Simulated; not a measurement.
Start of a relaxation of RbZr2Si3:

```yaml
crystal:
  lattice:
    - [5.33663, -2.25520, 0.00000]
    - [5.33663, 2.25520, 0.00000]
    - [-5.10653, 0.00000, 5.36204]
  atoms:
    - { symbol: Rb, position: [0.16689, 0.16689, 0.60598] }
    - { symbol: Zr, position: [0.54192, 0.54192, 0.79209] }
    - { symbol: Zr, position: [0.45683, 0.45683, 0.20800] }
    - { symbol: Si, position: [0.83998, 0.83998, 0.39711] }
    - { symbol: Si, position: [0.83476, 0.83476, 0.77885] }
    - { symbol: Si, position: [0.15963, 0.15963, 0.21798] }
```

All numbers below come from DFT PBE, scalar-relativistic, plane waves, PAW. Cutoff 420 eV, Gaussian smearing, Γ-centred meshes. Cell and atoms relax first on a coarse mesh, the cell is then made exact in the group found at 0.06 to 0.08 Å, and last on a converged mesh; the steps can't lower the symmetry of their start. No spin polarisation.

A guess keeps its type if space group and coordination stay and the shape of the cell changes little (axis ratios within about 15 %, angles within 6°); the volume may change.

**Question.** Does this structure survive the relaxation?

**Answer.** It doesn't keep its type. The symmetry stays Cm (No. 8). The volume per atom grows by 21.4 %, from 21.5 to 26.1 Å³. The shortest distance goes from 2.60 Å (Rb–Si) to 2.38 Å (Si–Si). Counting neighbours within 15 % of an atom's shortest distance, the start has Rb 4, Si 4, Zr 12 and the end Rb 8, Si 2/7, Zr 6/8. In detail, at the end Rb is surrounded by 6 Si at 3.64–3.84 Å, 2 Rb at 3.75 Å and 5 Zr at 4.25–4.35 Å; Zr on its first site has 5 Si at 2.72–2.79 Å, 1 Si at 2.96 Å, 3 Zr at 3.28–3.29 Å, 2 Zr at 3.75 Å and 3 Rb at 4.25–4.35 Å; Si on its first site is surrounded by 2 Si at 2.38 Å, 4 Zr at 2.90–3.10 Å, 3 Rb at 3.64–3.84 Å and 2 Si at 3.75 Å; 3 more sites not described.

```xyz
6
Lattice="4.7584 -1.8762 0.0000 4.7584 1.8762 0.0000 -3.8310 0.0000 8.7725" Properties=species:S:1:pos:R:3 pbc="T T T"
Rb    6.0640    0.0000    3.8130
Zr    3.4040    0.0000    0.5003
Zr    2.3271    0.0000    7.4817
Si   -0.5475    0.0000    6.3190
Si    0.6952    0.0000    0.7412
Si    5.1146    0.0000    7.4621
```

The last run used a 10×10×4 mesh (in the run's order of axes) for its 6-atom cell and Gaussian smearing of 0.10 eV. The cell is a metal run without spin; a magnetic state may lie lower. A later test with randomly moved atoms came back to the same energy, though modes that don't fit the test's cell weren't probed.

In counts of neighbours, a slash parts the counts of unlike sites.

Time and hardware: 4 of the runs behind this (inputs of 6 atoms; 1 unconverged or failed) lasted 46 s to 3.8 min of wall time each, on one thread of Arm Neoverse V1. Of these: PBE single point, 46 s; PBE cell relaxation (2 runs), 69 s to 3.8 min each. Launch command: `dft run input.yaml --threads 1 --pin off --max-ram 2560MiB --backend cpu --events-out ev --progress --plain --runs-dir out`. This isn't a like-for-like benchmark. The hosts were shared, so the times are rough. The program was a development build.
